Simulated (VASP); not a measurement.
# TePb: accuracy against cost in the precision settings and k-mesh

How sensitive are energy, pressure and forces of TePb to the precision settings and k-mesh? The series runs use LDA. The precision settings tried: PREC = Low; PREC = Medium; PREC = Normal; PREC = Single; PREC = Accurate; LREAL = Auto; ADDGRID = .TRUE.; LASPH = .TRUE.. The k-mesh tried: 2 2 2; 3 3 3; 4 4 4; 5 5 5; 7 7 7; 9 9 9; 11 11 11. The atoms of the start are displaced at random from the sites of a Fm-3m cell.

Main program and level: VASP 6.6.1; LDA; plane waves and PAW (Te, Pb_d).

## 1. The starting structure

It takes space group P1 (No. 1, triclinic). Conventional cell: a = 4.569 Å, b = 4.569 Å, c = 4.569 Å, α = 60.00°, β = 60.00°, γ = 60.00°. Nearest to Te lie 6 Pb at 3.18 to 3.28 Å. Nearest to Pb lie 6 Te at 3.18 to 3.28 Å. Farther neighbours and most contacts between anions are not listed.

Coordinates:

```
Te Pb
1.0
     0.00000    3.23100    3.23100
     3.23100    0.00000    3.23100
     3.23100    3.23100    0.00000
Te Pb
1 1
Cartesian
  3.2416 3.1903 3.2312
  -0.0045 -0.0103 0.0466
```

## 2. Precision settings: PREC = Low

PREC sets the FFT grids, and LREAL, ADDGRID and LASPH trade speed for accuracy. LDA, the lowest rung, knows the local density alone.

INCAR

```
SYSTEM = TePb
PREC = Low
ENCUT = 400
EDIFF = 1E-06
NELM = 100
ISMEAR = -1
SIGMA = 0.05
LREAL = .FALSE.
ALGO = Normal
GGA = CA
NBANDS = 16
LORBIT = 11
LWAVE = .FALSE.
LCHARG = .FALSE.
KPAR = 2
ISIF = 2
```

POSCAR

```
TePb
1.0
    0.0000000000      3.2310000000      3.2310000000
    3.2310000000      0.0000000000      3.2310000000
    3.2310000000      3.2310000000      0.0000000000
Te Pb
1 1
Direct
    0.4920900000      0.5079720000      0.4953140000
    0.0063260000      0.0081060000     -0.0095080000
```

KPOINTS

```
Automatic mesh
0
Gamma
6 6 6
0 0 0
```

Potentials, in the order of the species: Te and Pb_d (PBE family, release 64).

The run is started by

```console
$ mpirun -np 2 vasp_std
```

Output:

```text
[banner, memory and clock lines left out]
running    2 mpi-ranks, on    1 nodes
 distrk:  each k-point on    1 cores,    2 groups
 distr:  one band on    1 cores,    1 groups

 POSCAR found type information on POSCAR TePb
 POSCAR found :  2 types and       2 ions
|                                                                             |
|               ----> ADVICE to this user running VASP <----                  |
|                                                                             |
|     You enforced a specific xc type in the INCAR file but a different       |
|     [... a line on the potential file left out ...]
|     I HOPE YOU KNOW WHAT YOU ARE DOING!                                     |
|                                                                             |

 LDA part: xc-table for (Slater(with rela. corr.)+CA(PZ))
 , standard interpolation
 POSCAR, INCAR and KPOINTS ok, starting setup
 FFT: planning ... GRIDC
 FFT: planning ... GRID_SOFT
 FFT: planning ... GRID
 WAVECAR not read
 entering main loop
       N       E                     dE             d eps       ncg     rms          rms(c)
DAV:   1     0.136865507948E+03    0.13687E+03   -0.79303E+03  3640   0.983E+02
DAV:   2    -0.268392704733E+00   -0.13713E+03   -0.13381E+03  3984   0.281E+02
DAV:   3    -0.875647524539E+01   -0.84881E+01   -0.84469E+01  4624   0.765E+01
DAV:   4    -0.895313103014E+01   -0.19666E+00   -0.19663E+00  4856   0.142E+01
DAV:   5    -0.895983510423E+01   -0.67041E-02   -0.67040E-02  4968   0.206E+00    0.328E+00
DAV:   6    -0.881376222100E+01    0.14607E+00   -0.35096E-01  5296   0.560E+00    0.206E+00
DAV:   7    -0.880620248188E+01    0.75597E-02   -0.77906E-02  4728   0.199E+00    0.875E-01
DAV:   8    -0.880575028642E+01    0.45220E-03   -0.71928E-03  4616   0.821E-01    0.123E-01
DAV:   9    -0.880567608925E+01    0.74197E-04   -0.96959E-04  5968   0.268E-01    0.303E-02
DAV:  10    -0.880567087995E+01    0.52093E-05   -0.65600E-05  4680   0.810E-02    0.235E-02
DAV:  11    -0.880567236584E+01   -0.14859E-05   -0.13315E-05  5008   0.365E-02    0.999E-03
DAV:  12    -0.880567235808E+01    0.77530E-08   -0.40275E-07  2992   0.611E-03
   1 F= -.88056724E+01 E0= -.88056513E+01  d E =-.420884E-04
```

Wall time 18 s (2 MPI ranks of AMD EPYC 7R43, shared host); peak memory 0.28 GiB.

The logs omit lines about the potential files and the build; timing stands in the text.

From OUTCAR (step 2):

```text
ion  position               nearest neighbor table
   1  0.492  0.508  0.495-   2 3.18   2 3.20   2 3.22   2 3.25   2 3.26   2 3.28
   2  0.006  0.008  0.990-   1 3.18   1 3.20   1 3.22   1 3.25   1 3.26   1 3.28

  LATTYP: Found a face centered cubic cell.
 ALAT       =     6.4620000000

 Subroutine GETGRP returns: Found  1 space group operations
 (whereof  1 operations were pure point group operations)

The static configuration has the point symmetry C_1 .

 Found    112 irreducible k-points:

   k-points           NKPTS =    112   k-points in BZ     NKDIM =    112   number of bands    NBANDS=     16

   dimension x,y,z NGX =    24 NGY =   24 NGZ =   24
   dimension x,y,z NGXF=    24 NGYF=   24 NGZF=   24

   ENCUT  =  400.0 eV  29.40 Ry    5.42 a.u.   7.45  7.45  7.45*2*pi/ulx,y,z

   NELECT =      20.0000    total number of electrons

 k-points in reciprocal lattice and weights: Automatic mesh
   0.00000000  0.00000000  0.00000000       0.005
   0.16666667  0.00000000  0.00000000       0.009
   0.00000000  0.16666667  0.00000000       0.009
   0.00000000  0.00000000  0.16666667       0.009
   0.16666667  0.16666667  0.16666667       0.009
   0.33333333  0.00000000  0.00000000       0.009
   0.00000000  0.33333333  0.00000000       0.009
   0.00000000  0.00000000  0.33333333       0.009
   0.33333333  0.33333333  0.33333333       0.009
[...]
-0.33333333  0.16666667  0.50000000       0.009
   0.16666667  0.50000000 -0.33333333       0.009

 average (electrostatic) potential at core
       1 -88.1046       2 -91.6002

 E-fermi :   5.6449

 k-point     1 :       0.0000    0.0000    0.0000
  band No.  band energies     occupation
    ...
      6      -6.7349      2.00000
      7      -0.3447      2.00000
      8       3.9757      2.00000
      9       3.9812      2.00000
     10       3.9849      2.00000
     11       9.2962      0.00000
     12       9.3047      0.00000
     13       9.3194      0.00000
     14      11.1229      0.00000
     15      11.1340      0.00000
    ...

 k-point     2 :       0.1667    0.0000    0.0000
  band No.  band energies     occupation
    ...
      6      -6.4981      2.00000
      7      -1.0635      2.00000
      8       4.0491      2.00000
      9       4.0549      2.00000
     10       4.3625      2.00000
     11       8.1370      0.00000
     12       8.3940      0.00000
     13       8.4032      0.00000
     14      10.9424      0.00000
     15      11.6295      0.00000
    ...

 k-point     3 :       0.0000    0.1667    0.0000
  band No.  band energies     occupation
    ...
      6      -6.4975      2.00000
      7      -1.0660      2.00000
      8       4.0534      2.00000
      9       4.0545      2.00000
     10       4.3601      2.00000
     11       8.1354      0.00000
     12       8.3975      0.00000
     13       8.4082      0.00000
     14      10.9371      0.00000
     15      11.6293      0.00000
    ...

  Total       -0.6403719     -0.6299326     -0.6162019     -0.0012307      0.0074651     -0.0016204
  in kB      -15.2090473    -14.9611087    -14.6350000     -0.0292286      0.1772980     -0.0384861
  external PRESSURE =     -14.9350520 kB  Pullay stress =       0.0000000 kB

  energy-cutoff  :      400.00
  volume of cell :       67.46
      direct lattice vectors                 reciprocal lattice vectors
     0.000000000  3.231000000  3.231000000    -0.154750851  0.154750851  0.154750851
     3.231000000  0.000000000  3.231000000     0.154750851 -0.154750851  0.154750851
     3.231000000  3.231000000  0.000000000     0.154750851  0.154750851 -0.154750851

 POSITION                                       TOTAL-FORCE (eV/Angst)
 -----------------------------------------------------------------------------------
      3.24162      3.19030      3.23120        -0.002669      0.001949      0.012537
      3.22647      3.22072      0.04663         0.002669     -0.001949     -0.012537
 -----------------------------------------------------------------------------------
    total drift:                                0.000915      0.006036     -0.015935

  FREE ENERGIE OF THE ION-ELECTRON SYSTEM (eV)
  ---------------------------------------------------
  free  energy   TOTEN  =        -8.8056723581 eV

  energy  without entropy=       -8.8056302697  energy(sigma->0) =       -8.80565131

 total charge
# of ion       s       p       d       tot
------------------------------------------
    1        1.386   1.984   0.018   3.388
    2        1.444   0.594   9.831  11.869
--------------------------------------------------
tot          2.829   2.578   9.849  15.257

[... 3 further parts left out ...]
```

The gap is read on the k-mesh alone, so it is an upper bound where the band edges lie off the mesh. Spin-orbit coupling is off here; with elements this heavy it splits and shifts levels by tenths of an eV or more. The PAW data sets were made with PBE, though LDA sets exist; this is a small mismatch.

Numbers from this step:

```yaml
scf_cycles: 12
electrons: 20
bands: 16
irreducible_k_points: 112
symmetry_operations: 1
free_energy_toten: -8.806 eV
fermi_energy: 5.645 eV
pressure: -1.494 GPa
metallic: no
valence_top_at_k: 0, 0.5, 0
conduction_bottom_at_k: 0, 0.5, 0
least_direct_gap_at_k: 0, 0.5, 0
gap_on_the_k_mesh: 0.6409 eV
least_direct_gap_on_the_k_mesh: 0.6409 eV
```

The series starts at -4.4028 eV an atom and -1.49 GPa, after 12 cycles in 18 s.

## 3. Precision settings: PREC = Medium

Edit INCAR of step 2 so:

```diff
@@ -1,3 +1,3 @@
 SYSTEM = TePb
-PREC = Low
+PREC = Medium
 ENCUT = 400
```

POSCAR is that of step 2.

KPOINTS is that of step 2.

The run is started by

```console
$ mpirun -np 2 vasp_std
```

Output:

```text
[banner, memory and clock lines left out]
running    2 mpi-ranks, on    1 nodes
[...]
[... a notice as in an earlier step ...]

 LDA part: xc-table for (Slater(with rela. corr.)+CA(PZ))
 , standard interpolation
 POSCAR, INCAR and KPOINTS ok, starting setup
[...]
entering main loop
       N       E                     dE             d eps       ncg     rms          rms(c)
DAV:   1     0.136866895553E+03    0.13687E+03   -0.79303E+03  3640   0.983E+02
DAV:   2    -0.267034521836E+00   -0.13713E+03   -0.13381E+03  3984   0.281E+02
DAV:   3    -0.875506713784E+01   -0.84880E+01   -0.84469E+01  4624   0.765E+01
DAV:   4    -0.895172056266E+01   -0.19665E+00   -0.19663E+00  4856   0.142E+01
[...]
DAV:  10    -0.880423394039E+01    0.52087E-05   -0.65586E-05  4680   0.810E-02    0.235E-02
DAV:  11    -0.880423542502E+01   -0.14846E-05   -0.13317E-05  5008   0.365E-02    0.999E-03
DAV:  12    -0.880423541784E+01    0.71802E-08   -0.40289E-07  2992   0.611E-03
   1 F= -.88042354E+01 E0= -.88042144E+01  d E =-.420739E-04
```

It took 18 s on 2 MPI ranks; peak memory 0.29 GiB.

OUTCAR, selected parts (step 3):

```text
  Total       -0.6491351     -0.6390781     -0.6211449     -0.0017756      0.0056301     -0.0028947
  in kB      -15.4171746    -15.1783171    -14.7523996     -0.0421704      0.1337175     -0.0687497
  external PRESSURE =     -15.1159638 kB  Pullay stress =       0.0000000 kB

 POSITION                                       TOTAL-FORCE (eV/Angst)
 -----------------------------------------------------------------------------------
      3.24162      3.19030      3.23120        -0.001200      0.003211      0.007854
      3.22647      3.22072      0.04663         0.001200     -0.003211     -0.007854
 -----------------------------------------------------------------------------------
    total drift:                               -0.000287     -0.000302     -0.006607

  FREE ENERGIE OF THE ION-ELECTRON SYSTEM (eV)
  ---------------------------------------------------
  free  energy   TOTEN  =        -8.8042354178 eV

  energy  without entropy=       -8.8041933439  energy(sigma->0) =       -8.80421438

[... 2 parts as in an earlier step ...]

[... 1 further part left out ...]
[key lines of the parts left out:]
E-fermi :   5.6449
```

Against the first of the series the energy moves by +0.72 meV an atom and the pressure by -0.02 GPa, after 12 cycles in 18 s.

## 4. Precision settings: PREC = Normal

Edit INCAR of step 3 so:

```diff
@@ -1,3 +1,3 @@
 SYSTEM = TePb
-PREC = Medium
+PREC = Normal
 ENCUT = 400
```

POSCAR is that of step 3.

KPOINTS is that of step 3.

The run is started by

```console
$ mpirun -np 2 vasp_std
```

Output:

```text
[... set-up lines as in an earlier step ...]
 entering main loop
       N       E                     dE             d eps       ncg     rms          rms(c)
DAV:   1     0.136866943503E+03    0.13687E+03   -0.79303E+03  3640   0.983E+02
DAV:   2    -0.266956977113E+00   -0.13713E+03   -0.13381E+03  3984   0.281E+02
DAV:   3    -0.875498170580E+01   -0.84880E+01   -0.84469E+01  4624   0.765E+01
DAV:   4    -0.895163487605E+01   -0.19665E+00   -0.19663E+00  4856   0.142E+01
[...]
DAV:  10    -0.880414185289E+01    0.52083E-05   -0.65583E-05  4680   0.810E-02    0.235E-02
DAV:  11    -0.880414333766E+01   -0.14848E-05   -0.13318E-05  5008   0.365E-02    0.999E-03
DAV:  12    -0.880414333045E+01    0.72166E-08   -0.40291E-07  2992   0.611E-03
   1 F= -.88041433E+01 E0= -.88041223E+01  d E =-.420731E-04
```

It took 19 s on 2 MPI ranks; peak memory 0.32 GiB.

Parts of OUTCAR (step 4):

```text
  Total       -0.6505328     -0.6396390     -0.6202240     -0.0019738      0.0057751     -0.0029683
  in kB      -15.4503704    -15.1916387    -14.7305269     -0.0468783      0.1371596     -0.0704992
  external PRESSURE =     -15.1241787 kB  Pullay stress =       0.0000000 kB

 POSITION                                       TOTAL-FORCE (eV/Angst)
 -----------------------------------------------------------------------------------
      3.24162      3.19030      3.23120        -0.001472      0.002386      0.004017
      3.22647      3.22072      0.04663         0.001472     -0.002386     -0.004017
 -----------------------------------------------------------------------------------
    total drift:                                0.000186      0.000352      0.001063

  FREE ENERGIE OF THE ION-ELECTRON SYSTEM (eV)
  ---------------------------------------------------
  free  energy   TOTEN  =        -8.8041433304 eV

  energy  without entropy=       -8.8041012574  energy(sigma->0) =       -8.80412229

[... 2 parts as in an earlier step ...]

[... 1 further part left out ...]
[key lines of the parts left out:]
E-fermi :   5.6449
```

Against the first of the series the energy moves by +0.76 meV an atom and the pressure by -0.02 GPa, after 12 cycles in 19 s.

## 5. Precision settings: PREC = Single

Edit INCAR of step 4 so:

```diff
@@ -1,3 +1,3 @@
 SYSTEM = TePb
-PREC = Normal
+PREC = Single
 ENCUT = 400
```

POSCAR is that of step 4.

KPOINTS is that of step 4.

The run is started by

```console
$ mpirun -np 2 vasp_std
```

Output:

```text
[... set-up lines as in an earlier step ...]
 entering main loop
       N       E                     dE             d eps       ncg     rms          rms(c)
DAV:   1     0.136867406852E+03    0.13687E+03   -0.79303E+03  3640   0.983E+02
DAV:   2    -0.267148839513E+00   -0.13713E+03   -0.13381E+03  3984   0.281E+02
DAV:   3    -0.875508506523E+01   -0.84879E+01   -0.84468E+01  4624   0.765E+01
DAV:   4    -0.895172612558E+01   -0.19664E+00   -0.19662E+00  4856   0.142E+01
[...]
DAV:  10    -0.880423901551E+01    0.52084E-05   -0.65584E-05  4680   0.810E-02    0.235E-02
DAV:  11    -0.880424050002E+01   -0.14845E-05   -0.13317E-05  5008   0.365E-02    0.999E-03
DAV:  12    -0.880424049339E+01    0.66286E-08   -0.40287E-07  2992   0.611E-03
   1 F= -.88042405E+01 E0= -.88042195E+01  d E =-.420739E-04
```

The job ended after 31 s (2 MPI ranks; peak memory 0.3 GiB).

Parts of OUTCAR (step 5):

```text
  Total       -0.6491016     -0.6390445     -0.6211114     -0.0017569      0.0056488     -0.0028760
  in kB      -15.4163789    -15.1775205    -14.7516029     -0.0417261      0.1341613     -0.0683048
  external PRESSURE =     -15.1151674 kB  Pullay stress =       0.0000000 kB

 POSITION                                       TOTAL-FORCE (eV/Angst)
 -----------------------------------------------------------------------------------
      3.24162      3.19030      3.23120        -0.001200      0.003211      0.007853
      3.22647      3.22072      0.04663         0.001200     -0.003211     -0.007853
 -----------------------------------------------------------------------------------
    total drift:                               -0.000287     -0.000302     -0.006607

  FREE ENERGIE OF THE ION-ELECTRON SYSTEM (eV)
  ---------------------------------------------------
  free  energy   TOTEN  =        -8.8042404934 eV

  energy  without entropy=       -8.8041984194  energy(sigma->0) =       -8.80421946

[... 2 parts as in an earlier step ...]

[... 1 further part left out ...]
[key lines of the parts left out:]
E-fermi :   5.6449
```

Against the first of the series the energy moves by +0.72 meV an atom and the pressure by -0.02 GPa, after 12 cycles in 31 s.

## 6. Precision settings: PREC = Accurate

Edit INCAR of step 5 so:

```diff
@@ -1,3 +1,3 @@
 SYSTEM = TePb
-PREC = Single
+PREC = Accurate
 ENCUT = 400
```

POSCAR is that of step 5.

KPOINTS is that of step 5.

The run is started by

```console
$ mpirun -np 2 vasp_std
```

Output:

```text
[... set-up lines as in an earlier step ...]
 entering main loop
       N       E                     dE             d eps       ncg     rms          rms(c)
DAV:   1     0.136867475933E+03    0.13687E+03   -0.79303E+03  3640   0.983E+02
DAV:   2    -0.267055048285E+00   -0.13713E+03   -0.13381E+03  3984   0.281E+02
DAV:   3    -0.875498393661E+01   -0.84879E+01   -0.84468E+01  4624   0.765E+01
DAV:   4    -0.895162475396E+01   -0.19664E+00   -0.19662E+00  4856   0.142E+01
[...]
DAV:  10    -0.880413088317E+01    0.52081E-05   -0.65582E-05  4680   0.810E-02    0.235E-02
DAV:  11    -0.880413236800E+01   -0.14848E-05   -0.13318E-05  5008   0.365E-02    0.999E-03
DAV:  12    -0.880413236087E+01    0.71334E-08   -0.40289E-07  2992   0.611E-03
   1 F= -.88041324E+01 E0= -.88041113E+01  d E =-.420729E-04
```

Elapsed: 30 s, on 2 MPI ranks; peak memory 0.34 GiB; 59 s of CPU time.

Parts of OUTCAR (step 6):

```text
  Total       -0.6505650     -0.6398174     -0.6207345     -0.0018320      0.0059718     -0.0028638
  in kB      -15.4511358    -15.1958765    -14.7426516     -0.0435110      0.1418315     -0.0680171
  external PRESSURE =     -15.1298880 kB  Pullay stress =       0.0000000 kB

 POSITION                                       TOTAL-FORCE (eV/Angst)
 -----------------------------------------------------------------------------------
      3.24162      3.19030      3.23120        -0.001363      0.002661      0.004509
      3.22647      3.22072      0.04663         0.001363     -0.002661     -0.004509
 -----------------------------------------------------------------------------------
    total drift:                                0.000121      0.000175      0.000087

  FREE ENERGIE OF THE ION-ELECTRON SYSTEM (eV)
  ---------------------------------------------------
  free  energy   TOTEN  =        -8.8041323609 eV

  energy  without entropy=       -8.8040902880  energy(sigma->0) =       -8.80411132

[... 2 parts as in an earlier step ...]

[... 1 further part left out ...]
[key lines of the parts left out:]
E-fermi :   5.6449
```

Against the first of the series the energy moves by +0.77 meV an atom and the pressure by -0.02 GPa, after 12 cycles in 30 s.

(Part 1 of 3 ends here.)

[Lines on the potential files, build, host, timing and source positions are cut from VASP's logs without a mark.]

[Logs are printed without paths, hosts, clocks, repeated set-up lines and the standing remarks that a program may print on its own settings, such as how far it seeks lower states.]

[Hosts, paths, dates, database ids (printed as entryN), source tags and the programs' standing remarks are cut or masked in the printed files.]

[A measured line is paired with the nearest computed mode of its activity, which favours agreement.]

[In band tables of VASP the shares of atoms and orbitals are scaled to a sum of 1 inside the atoms' spheres.]
